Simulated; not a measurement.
**ThSb (antiNiAs): other levels of theory at one geometry**

One table from this session's results is given with a row withheld; the runs are named, their logs left out.

Computed with an electronic-structure code (DFT at several levels, plane waves, PAW, unless a step's input says otherwise).

## Starting point

It takes space group P6_3/mmc (No. 194, hexagonal). The conventional cell has a = 4.365 Å, b = 4.365 Å, c = 7.800 Å, α = 90.00°, β = 90.00°, γ = 120.00°. Around Th (site symmetry -6m2) lie 6 Sb at 3.19 Å. Around Sb (site symmetry -3m) lie 6 Th at 3.19 Å.

As a file:

```
Th Sb
1.0
     4.36460    0.00000    0.00000
    -2.18230    3.77985    0.00000
     0.00000    0.00000    7.79954
Th Sb
2 2
Cartesian
  0.0000 2.5199 1.9499
  2.1823 1.2600 5.8497
  0.0000 0.0000 0.0000
  0.0000 0.0000 3.8998
```

This cell comes from an earlier session at PBE: 32.168 Å³/atom at 0.00 GPa, on a 10×10×6 mesh, metallic.

Levels to run: PBE+SOC; r²SCAN; PBEsol; LDA; HSE06. Hardware: 2 threads of an x86-64 CPU, shared host.

The first run:

The input, input.yaml:

```yaml
crystal:
  lattice:
    - [4.3645989156, 0.0, 0.0]
    - [-2.1822994578, 3.7798535382, 0.0]
    - [0.0, 0.0, 7.7995420354]
  atoms:
    - { symbol: Th, position: [0.3333333333, 0.6666666667, 0.25] }
    - { symbol: Th, position: [0.6666666667, 0.3333333333, 0.75] }
    - { symbol: Sb, position: [0.0, 0.0, 0.0] }
    - { symbol: Sb, position: [0.0, 0.0, 0.5] }
basis:
  ecutwfc: 420
  ecutrho_ratio: 4
kpoints:
  mp_grid: { grid: [10, 10, 6] }
hamiltonian:
  xc: pbe
scf:
  occupations: { method: gaussian, width: 0.05 }
output:
  forces: true
  stress: true
  eigenvalues: true
  populations: true
  hubbard: { sites: [{ species: Th, l: f }] }
  dos: { projected: true, de: 0.02 }
magnetization:
  noncollinear: true
  spin_orbit: true
```

Steps of the session up to this table: PBE+SOC; r²SCAN; PBEsol; LDA; HSE06.

One table of the session follows, with a row left open; its other results are not shown here.

```
  level  pressure (GPa)
    PBE             0.0
    LDA            -4.3
 PBEsol               ?
PBE+SOC            -0.2
 r²SCAN             0.2
  HSE06            -1.1
```

**Question.** Estimate the row for PBEsol.

The run gave: pressure (GPa): -2.9. In the column «pressure (GPa)» it lies between LDA (-4.3) and HSE06 (-1.1).

The pressure runs from -4.3 GPa (LDA) to 0.2 GPa (r²SCAN); a negative pressure means that level wants a smaller cell, a positive one a larger cell. Total energies of different levels have different zeros and can't be compared.

Limits of these values: Warnings in the runs' records: filled band counts differ across k points, stress exchange threshold loose, stress scf threshold loose.

Wall-clock times with 4 atoms in the input: PBEsol single point, 14 s; LDA single point, 15 s; r2SCAN single point, 30 s; PBE single point, 62 s; PBE single point with spin-orbit coupling, 95 s; HSE06 single point, 4.3 min. They ran on 2 threads (processor not recorded). Each time covers all that its run computed. The program was a development build.
